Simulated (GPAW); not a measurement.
# CuO (P6_3mc) in GPAW: single point with PBEsol

Aim: the single point of CuO with PBEsol.

Program: GPAW 26.7.0. These are calculated values, not measurements. Logs are shortened: lines on timing, memory, paths and dates and some standing lists are left out, and cuts for length are marked. The log counts tension as positive stress, the text compression.

## Step 1: Starting point

The structure is hexagonal, space group P6_3mc (No. 186). Conventional cell: a = 3.288 Å, b = 3.288 Å, c = 5.385 Å, α = 90.00°, β = 90.00°, γ = 120.00°. Cu (site symmetry 3m) is surrounded by 4 O at 2.01 to 2.02 Å. Around O (site symmetry 3m) lie 4 Cu at 2.01 to 2.02 Å.

Measurements of this composition are mostly on another form, of space group No. 15.

## Step 2: Single point, PBEsol

File run.py:

```python
from ase.dft.bandgap import bandgap
from ase.io import write
from ase.spacegroup import crystal
from ase.units import GPa
from gpaw import GPAW, PW, setup_paths

setup_paths.insert(0, '.')

# Cu 2b
# O 2b
atoms = crystal(['Cu', 'O'],
                basis=[[0.6666666667, 0.3333333333, 0.0],
                       [0.6666666667, 0.3333333333, 0.6252]],
                spacegroup=186, setting=1,  # P6_3mc
                cellpar=[3.28802443, 3.28802443, 5.38502486, 90.0, 90.0, 120.0],
                primitive_cell=True)

calc = GPAW(mode=PW(650),
            xc='PBEsol',
            kpts={'size': (8, 8, 4), 'gamma': True},
            occupations={'name': 'fermi-dirac', 'width': 0.05},
            nbands=33,
            maxiter=120,
            txt='gpaw.txt')
atoms.calc = calc
energy = atoms.get_potential_energy()
forces = atoms.get_forces()
stress = atoms.get_stress()
calc.write('gs.gpw')
write('result.traj', atoms)
print(f'Energy: {energy:.6f} eV')
print('Forces (eV/A):')
print(forces.round(4))
print('Stress (GPa):', (stress / GPa).round(3))
print('Fermi level:', round(calc.get_fermi_level(), 4), 'eV')
print(f'Gap: {bandgap(calc)[0]:.4f} eV, direct: {bandgap(calc, direct=True)[0]:.4f} eV')
```

Potentials or basis: PAW data sets generated in the run's folder for this functional, pw.

On the command line:

```
$ gpaw-setup -f PBEsol Cu O
$ OMP_NUM_THREADS=1 python run.py
```

gpaw.txt:

```text
__  _  _
 | _ |_)|_||  |
 |__||  | ||/\| - 26.7.0

Input parameters:
  mode=PW(ecut=650.0),
  kpts=MonkhorstPack(size=(8, 8, 4), gamma=True),
  maxiter=120,
  nbands=33,
  occupations=Occupations(name='fermi-dirac', width=0.05),
  xc=XC(name='PBEsol')

Diagonalizing LCAO Hamiltonian
Converting LCAO to pw mode

        Cu O

        O
           Cu

Atoms  # Å, Bohr magnetons
|   | symbol |         x |        y |        z |    initial magnetic moments |
|---|--------|-----------|----------|----------|-----------------------------|
| 0 |     Cu |  1.644012 | 0.949171 | 0.000000 | ( 0.0000,  0.0000,  0.0000) |
| 1 |     Cu | -0.000000 | 1.898342 | 2.692512 | ( 0.0000,  0.0000,  0.0000) |
| 2 |      O |  1.644012 | 0.949171 | 3.366718 | ( 0.0000,  0.0000,  0.0000) |
| 3 |      O | -0.000000 | 1.898342 | 0.674205 | ( 0.0000,  0.0000,  0.0000) |

Unit cell  # Å
| periodic |         x |        y |        z |  lengths |     angles |
|----------|-----------|----------|----------|----------|------------|
|      yes |  3.288024 | 0.000000 | 0.000000 | 3.288024 |  90.000000 |
|      yes | -1.644012 | 2.847513 | 0.000000 | 3.288024 |  90.000000 |
|      yes |  0.000000 | 0.000000 | 5.385025 | 5.385025 | 120.000000 |

Number of symmetries: 6
Symmetry operations  # r_c * U_cc + t_c -> r_c
|   | kind |            matrix            |
|---|------|------------------------------|
| 0 |  σ   |  1, 1, 0,  0,-1, 0,  0, 0, 1 |
| 1 |  E   |  1, 0, 0,  0, 1, 0,  0, 0, 1 |
| 2 |  C3  |  0, 1, 0, -1,-1, 0,  0, 0, 1 |
| 3 |  σ   |  0,-1, 0, -1, 0, 0,  0, 0, 1 |
| 4 |  σ   | -1, 0, 0,  1, 1, 0,  0, 0, 1 |
| 5 |  C3  | -1,-1, 0,  1, 0, 0,  0, 0, 1 |

BZ-sampling:
  Number of BZ points: 256
  Number of IBZ points: 35

  Monkhorst-Pack size: [8, 8, 4]
  Monkhorst-Pack shift: [0.0625, 0.0625, 0.125]

K-points  # in reciprocal-cell coordinates
|     |                                coordinates |     weight |
|-----|--------------------------------------------|------------|
|   0 | (  0.00000000,   0.00000000,   0.00000000) | 0.00390625 |
|   1 | (  0.00000000,   0.00000000,   0.25000000) | 0.00781250 |
|   2 | (  0.00000000,   0.00000000,   0.50000000) | 0.00390625 |
|   3 | (  0.12500000,   0.00000000,  -0.25000000) | 0.02343750 |
|   4 | (  0.12500000,   0.00000000,   0.00000000) | 0.02343750 |
|   5 | (  0.12500000,   0.00000000,   0.25000000) | 0.02343750 |
|   6 | (  0.12500000,   0.00000000,   0.50000000) | 0.02343750 |
|   7 | (  0.25000000,  -0.12500000,   0.00000000) | 0.02343750 |
|   8 | (  0.25000000,  -0.12500000,   0.25000000) | 0.04687500 |
|   9 | (  0.25000000,  -0.12500000,   0.50000000) | 0.02343750 |
| ... |                                            |            |
|  34 | (  0.50000000,   0.50000000,   0.50000000) | 0.01171875 |

Plane wave coefficients: 1926
Cutoff: 650.0 eV

Spin-components: 1 (collinear spins)
Bands:           33
Projectors:      22
Spin-degeneracy: 2
Datatype:        complex128

Parallelization:
  kpt:    1
  domain: 1
  band:   1

Density:
  Valence electrons: 34.0
  Components: 1
  Grid points: [20 20 32]
  Charge: 0.0  # |e|

Potential:
  Grid points: [20 20 32]

species:
  Cu:
    name:    Copper
    Z:       29.0
    valence: 11
    core:    18
    charge:  0.0  # [|e|]
    compensation charges:
      type: gauss
      rc: 0.33  # [Å]
      lmax: 2
    cutoffs:
      filter: 2.06  # [Å]
      core: 2.43  # [Å]
    projectors
    | kind |    occ | energy [eV] | rcut [Å] |
    |------|--------|-------------|----------|
    |   4s |  1.000 |      -4.607 |    1.164 |
    |   4p |  0.000 |      -0.637 |    1.164 |
    |   3d | 10.000 |      -5.060 |    1.058 |
    |    s |        |      22.604 |    1.164 |
    |    p |        |      26.574 |    1.164 |
    |    d |        |      22.151 |    1.058 |

    Using partial waves for Cu as LCAO basis

  O:
    name:    Oxygen
    Z:       8.0
    valence: 6
    core:    2
    charge:  0.0  # [|e|]
    compensation charges:
      type: gauss
      rc: 0.21  # [Å]
      lmax: 2
    cutoffs:
      filter: 1.17  # [Å]
      core: 0.83  # [Å]
    projectors
    | kind |    occ | energy [eV] | rcut [Å] |
    |------|--------|-------------|----------|
    |   2s |  2.000 |     -23.808 |    0.688 |
    |   2p |  4.000 |      -8.972 |    0.598 |
    |    s |        |       3.404 |    0.688 |
    |    p |        |      18.239 |    0.598 |
    |    d |        |       0.000 |    0.619 |

    Using partial waves for O as LCAO basis

Reference energy: -94036.894853  # eV

eigensolver:
  PPCG
  Converge bands: occupied
  niter=2

density mixing:
  MSR1-Mixer
  Pratt-step length: 0.05
  Maximum mixing coefficient: 0.75
  Old densities: 10
  SVD Regularization: 0.005
  Good broyden scale: 1.0
  Trust region scale: 1.0
  Backstep threshold: 4.0
  History deletion threshold: 6.0
  Fourier metric: weight=20.0, sigma=0.015

occupation numbers:
  Fermi-Dirac:
    width: 0.0500  # eV

poisson solver:
  ecut: 5200.0  # eV

xc functional:
  name: PBEsol with 2 nearest neighbor stencil

convergence criteria:
- Maximum [total energy] change in last 3 cyles: 0.0005 eV / valence electron
- Maximum integral of absolute [dens]ity change: 0.0001 electrons / valence electron
- Maximum integral of absolute [eigenst]ate change: 4e-08 eV^2 / valence electron
maximum number of iterations: 120

SCF iterations
|iter     | |      energy | eigst |  dens |
|---------|-|-------------|-------|-------|
|iter:   1| |  -26.465300 | +0.05 |       |
|iter:   2| |  -23.931451 | -1.81 | -0.89 |
|iter:   3| |  -20.691555 | -1.23 | -0.98 |
|iter:   4| |  -20.645866 | -3.57 | -1.57 |
|iter:   5| |  -21.143825 | -2.64 | -1.69 |
|iter:   6| |  -20.605134 | -2.83 | -1.30 |
|iter:   7| |  -20.599542 | -4.12 | -2.14 |
|iter:   8| |  -20.599613c| -5.49 | -2.85 |
|iter:   9| |  -20.599687c| -5.61 | -3.07 |
|iter:  10| |  -20.599633c| -6.02 | -3.37 |
|iter:  11| |  -20.599624c| -7.73c| -4.01c|

Converged in 11 steps
Energy contributions relative to reference atoms: (reference = -94036.894853)

Energy contributions:
  Kinetic:         -16.293955
  Coulomb:           7.178197
  Zero:              0.494783
  External:          0.000000
  Xc:              -11.953083
  Entropy:          -0.051134
  Spinorbit:         0.000000
  ----------------------------
  Free energy:     -20.625192
  Extrapolated:    -20.599624

dipole moment: (0.000008, -0.000005, -12.946846)  # |e|*Ang

Fermi level: 3.578
Eigenvalues  # (at kpt = [0.000, 0.000, 0.000])
| band index |      eig [eV] | occ [0-2] |
|------------|---------------|-----------|
|          0 |       -14.625 |     2.000 |
|        ... |               |           |
|          5 |        -0.758 |     2.000 |
|          6 |        -0.580 |     2.000 |
|          7 |        -0.580 |     2.000 |
|          8 |         1.618 |     2.000 |
|          9 |         1.618 |     2.000 |
|         10 |         1.879 |     2.000 |
[... 8 lines left out ...]
|         19 |         9.131 |     0.000 |
|         20 |        11.188 |     0.000 |
|        ... |               |           |
|         32 |        24.698 |     0.000 |

No gap
No difference between direct/indirect transitions

Forces  # eV/Ang
|        x |        y |        z |
|----------|----------|----------|
|  0.00000 | -0.00000 | -0.07656 |  # Cu   0
| -0.00000 |  0.00000 | -0.07565 |  # Cu   1
|  0.00000 |  0.00000 |  0.07642 |  # O    2
|  0.00000 |  0.00000 |  0.07561 |  # O    3

Stress tensor  # eV/Ang^3
|         x |         y |         z |
|-----------|-----------|-----------|
|  0.098074 | -0.000000 | -0.000000 |
| -0.000000 |  0.098074 |  0.000000 |
| -0.000000 |  0.000000 |  0.091778 |

# Writing to gs.gpw (mode='')
```

Run time: 48 s. Hardware: 1 thread of Intel Xeon Platinum 8259CL at 2.50GHz (Skylake/Cascade Lake), shared host; peak memory 0.2 GiB.

What came out:

| Quantity | Value |
| --- | --- |
| Free energy | -20.6252 eV |
| Pressure | -15.4 GPa |
| Largest force | 0.077 eV/Å |
| Band gap on the k mesh | none (metal or under the smearing width) |

Forces in eV/Å, atoms in the order of the input:
```
Cu   0.000  0.000 -0.077
Cu   0.000  0.000 -0.076
O    0.000  0.000  0.076
O    0.000  0.000  0.076
```

Levels at points of the mesh, in eV from the Fermi level:
```tsv
k point	band 15	band 16	band 17	band 18	band 19	band 20
(0.00, 0.00, 0.00)	0.02	0.63	0.74	0.74	0.85	5.55
(0.00, 0.00, 0.50)	0.37	0.37	0.37	0.37	3.28	3.28
(0.50, 0.50, 0.00)	-1.17	-1.06	-0.18	0.01	5.86	6.73
(0.50, 0.50, 0.50)	-0.48	-0.48	-0.46	-0.46	5.90	5.90
```

Caveat: with this Cu data set, volumes or pressures lay over 1.5 % or 2 GPa off other programs in two to four cells of ten; the cutoff is short for stress and forces, so pressures can be off by a GPa or more; so large a pressure means that the cell lies far from this level's equilibrium, or that cutoff or potentials fall short; the run has no spin polarisation; semilocal functionals often make such compounds metallic where correlation or magnetic order opens a gap, which also shifts bond lengths. With open d or f shells a metallic result of PBEsol can be an artefact of self-interaction; +U or a hybrid may open a gap.
